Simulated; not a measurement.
Method: DFT PBE, scalar-relativistic, plane waves, PAW. All cells share a 420 eV cutoff and Γ-centred k meshes spaced about 0.3 Å⁻¹ or finer (0.25 for metals, 2π included). No spin polarisation in the final relaxations.

Each of these unrelaxed guesses is relaxed in cell and atoms within its symmetry. A guess keeps its type if space group and coordination stay and the shape of the cell changes little (axis ratios within about 15 %, angles within 6°); the volume may change.

1. MgCd4S3

```cif
data_structure
_symmetry_space_group_name_H-M 'R-3m:H'
_symmetry_Int_Tables_number 166
_cell_length_a 4.2784
_cell_length_b 4.2784
_cell_length_c 35.3212
_cell_angle_alpha 90.000
_cell_angle_beta 90.000
_cell_angle_gamma 120.000
_cell_volume 559.92
loop_
_atom_site_label
_atom_site_type_symbol
_atom_site_symmetry_multiplicity
_atom_site_Wyckoff_symbol
_atom_site_fract_x
_atom_site_fract_y
_atom_site_fract_z
_atom_site_occupancy
Mg1 Mg 3 b 0.33333 0.66667 0.16667 1
Cd1 Cd 6 c 0.00000 0.00000 0.08647 1
Cd2 Cd 6 c 0.00000 0.00000 0.30242 1
S1 S 6 c 0.00000 0.00000 0.23100 1
S2 S 3 a 0.00000 0.00000 0.00000 1
```

2. ZrTa3N4

```cif
data_structure
_symmetry_space_group_name_H-M 'P-6m2'
_symmetry_Int_Tables_number 187
_cell_length_a 2.9998
_cell_length_b 2.9998
_cell_length_c 11.9183
_cell_angle_alpha 90.000
_cell_angle_beta 90.000
_cell_angle_gamma 120.000
_cell_volume 92.88
loop_
_atom_site_label
_atom_site_type_symbol
_atom_site_symmetry_multiplicity
_atom_site_Wyckoff_symbol
_atom_site_fract_x
_atom_site_fract_y
_atom_site_fract_z
_atom_site_occupancy
Zr1 Zr 1 a 0.00000 0.00000 0.00000 1
Ta1 Ta 1 b 0.00000 0.00000 0.50000 1
Ta2 Ta 2 g 0.00000 0.00000 0.75000 1
N1 N 2 h 0.33333 0.66667 0.62500 1
N2 N 2 h 0.33333 0.66667 0.87500 1
```

3. Zn2Cd3Se

```cif
data_structure
_symmetry_space_group_name_H-M 'P-4m2'
_symmetry_Int_Tables_number 115
_cell_length_a 3.6742
_cell_length_b 3.6742
_cell_length_c 8.2408
_cell_angle_alpha 90.000
_cell_angle_beta 90.000
_cell_angle_gamma 90.000
_cell_volume 111.25
loop_
_atom_site_label
_atom_site_type_symbol
_atom_site_symmetry_multiplicity
_atom_site_Wyckoff_symbol
_atom_site_fract_x
_atom_site_fract_y
_atom_site_fract_z
_atom_site_occupancy
Zn1 Zn 2 g 0.50000 0.00000 0.73448 1
Cd1 Cd 2 g 0.50000 0.00000 0.38616 1
Cd2 Cd 1 a 0.00000 0.00000 0.00000 1
Se1 Se 1 b 0.50000 0.50000 0.00000 1
```

4. GeIrPd3

```cif
data_structure
_symmetry_space_group_name_H-M 'I4mm'
_symmetry_Int_Tables_number 107
_cell_length_a 2.7500
_cell_length_b 2.7500
_cell_length_c 19.7000
_cell_angle_alpha 90.000
_cell_angle_beta 90.000
_cell_angle_gamma 90.000
_cell_volume 148.98
loop_
_atom_site_label
_atom_site_type_symbol
_atom_site_symmetry_multiplicity
_atom_site_Wyckoff_symbol
_atom_site_fract_x
_atom_site_fract_y
_atom_site_fract_z
_atom_site_occupancy
Ge1 Ge 2 a 0.00000 0.00000 0.00000 1
Pd1 Pd 2 a 0.00000 0.00000 0.40000 1
Pd2 Pd 2 a 0.50000 0.50000 0.30000 1
Pd3 Pd 2 a 0.50000 0.50000 0.10000 1
Ir1 Ir 2 a 0.00000 0.00000 0.20000 1
```

Task: Which guesses survive the relaxation?

Result: Guesses 2, 3 and 4 keep their type.

```json
{"guess": "1", "kept": "no", "start group": "R-3m", "end group": "R-3m", "V start (Å³/atom)": "23.3", "V end": "21.7", "b/a and c/a, end over start": "1.00, 1.37", "nearest neighbours start": "Cd 3/4, Mg 12, S 4/8", "nearest neighbours end": "Cd 6, Mg 6, S 6"}
{"guess": "2", "kept": "yes", "start group": "P-6m2", "end group": "P-6m2", "V start (Å³/atom)": "11.6", "V end": "11.2", "b/a and c/a, end over start": "1.00, 0.98", "nearest neighbours start": "N 6, Ta 6, Zr 6", "nearest neighbours end": "N 6, Ta 6, Zr 6"}
{"guess": "3", "kept": "yes", "start group": "P-4m2", "end group": "P-4m2", "V start (Å³/atom)": "18.5", "V end": "22.0", "b/a and c/a, end over start": "1.00, 0.90", "nearest neighbours start": "Cd 5/8, Se 8, Zn 9", "nearest neighbours end": "Cd 5/8, Se 8, Zn 9"}
{"guess": "4", "kept": "yes", "start group": "I4mm", "end group": "I4mm", "V start (Å³/atom)": "14.9", "V end": "15.1", "b/a and c/a, end over start": "1.00, 0.90", "nearest neighbours start": "Ge 12, Ir 12, Pd 12", "nearest neighbours end": "Ge 12, Ir 12, Pd 12"}
```

Neighbours count within 15 % of an atom's shortest distance; end groups are read at 0.02 Å (0.05 Å in metals).

These runs have no spin–orbit coupling, which can matter for Ir and Ta. A magnetic state wasn't ruled out in cells without spin, among them GeIrPd3 I4mm. With atoms moved at random, ZrTa3N4 P-6m2 came back. Without a clear test, and held by symmetry: MgCd4S3 R-3m, Zn2Cd3Se P-4m2 and GeIrPd3 I4mm.

In counts of neighbours, a slash parts the counts of unlike sites.

Time and hardware: 8 of the runs behind this (PBE cell relaxation; inputs of 5 to 8 atoms) took 17 s to 9.2 min of wall time each (median 2.2 min), on one thread of AMD EPYC 7R43 (Zen 3) or Intel Xeon Platinum 8259CL (Skylake/Cascade Lake). Launch command: `dft run input.yaml --threads 1 --pin off --max-ram 2560MiB --backend cpu --events-out ev --progress --plain --runs-dir out`. The hosts were shared, so the times are rough. The program was a development build.
